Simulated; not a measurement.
# Trial structures of BN

BN was placed in 7 structures, borrowed from other compounds or built from prototypes, and relaxed with PBEsol and then r2SCAN+rVV10 in a PAW code, symmetry kept. Energies are static, from a final single point; gaps are the least over its mesh and special points. No spin polarisation and no zero-point or thermal terms; whether a cell exists isn't addressed.

| start | ends in | volume (Å³/atom) | energy, r2SCAN+rVV10 (meV/atom) | gap, r2SCAN+rVV10 (eV) | shaken (PBEsol) |
| --- | --- | --- | --- | --- | --- |
| NiAs type | P6_3/mmc | 5.36 | 1891 | 1.83 | falls 1688 meV |
| 4H polytype | P6_3mc | 5.87 | 30 | 6.04 | returns (8 atoms) |
| rocksalt | Fm-3m | 5.31 | 1883 | unsettled | falls 1684 meV |
| CsCl type | Pm-3m | 6.18 | 4041 | metal | falls 3548 meV |
| h-MgO type | P6_3/mmc | 8.84 | 0 | 4.77 | returns (8 atoms) |
| zincblende | F-43m | 5.87 | 22 | 4.96 | returns (8 atoms) |
| wurtzite | P6_3mc | 5.88 | 42 | 5.69 | returns (8 atoms) |

Energies count from the lowest cell; the last column tells what a randomly displaced small cell does when relaxed without symmetry, which tests only the distortions that fit it.

Of the symmetric cells the lowest is the one started from h-MgO type, which ends in P6_3/mmc (No. 194), 22 meV an atom below the next (zincblende). PBEsol's relaxations put the cell from zincblende lowest instead. With PBEsol some shaken cells land within 15 meV an atom of the lowest symmetric one. Other structures, not tried here, could lie lower.

The falls are PBEsol's, in meV an atom on the shaken cell's own mesh; a cell that falls isn't a minimum, and its place in the table may change once it distorts.

The cells in order of energy (the first three):
- h-MgO type: P6_3/mmc, 8.84 Å³ an atom. B has 3 N at 1.44 Å; N has 3 B at 1.44 Å.
- zincblende: F-43m, 5.87 Å³ an atom. B has 4 N at 1.56 Å; N has 4 B at 1.56 Å.
- 4H polytype: P6_3mc, 5.87 Å³ an atom. B is surrounded by 4 N at 1.56 Å; B is surrounded by 4 N at 1.56–1.58 Å; N is surrounded by 4 B at 1.56 Å; N is surrounded by 4 B at 1.56–1.58 Å.

The lowest symmetric cell:
```xyz
4
Lattice="2.5006 0.0000 0.0000 -1.2503 2.1656 0.0000 0.0000 0.0000 6.5273" Properties=species:S:1:pos:R:3 pbc="T T T"
B     0.0000    1.4437    1.6318
B     1.2503    0.7219    4.8955
N     1.2503    0.7219    1.6318
N     0.0000    1.4437    4.8955
```

Wall-clock times with 2 to 8 atoms in the input: r2SCAN+rVV10 single point (7 runs), 3.3 to 23 s each; r2SCAN+rVV10 relaxation (7 runs), 7.2 to 54 s each; PBEsol relaxation (14 runs), 7.5 s to 7.5 min each. They ran on 2 to 4 threads of various AMD EPYC, Arm Neoverse and Intel Xeon processors. Launch command of the longest: `dft run input.yaml --threads 2 --pin off --max-ram 2211MiB --backend cpu --events-out ev --progress --plain --runs-dir out`. The times give a sense of scale, and aren't a controlled comparison. The hosts were shared with other jobs. The program was a development build.
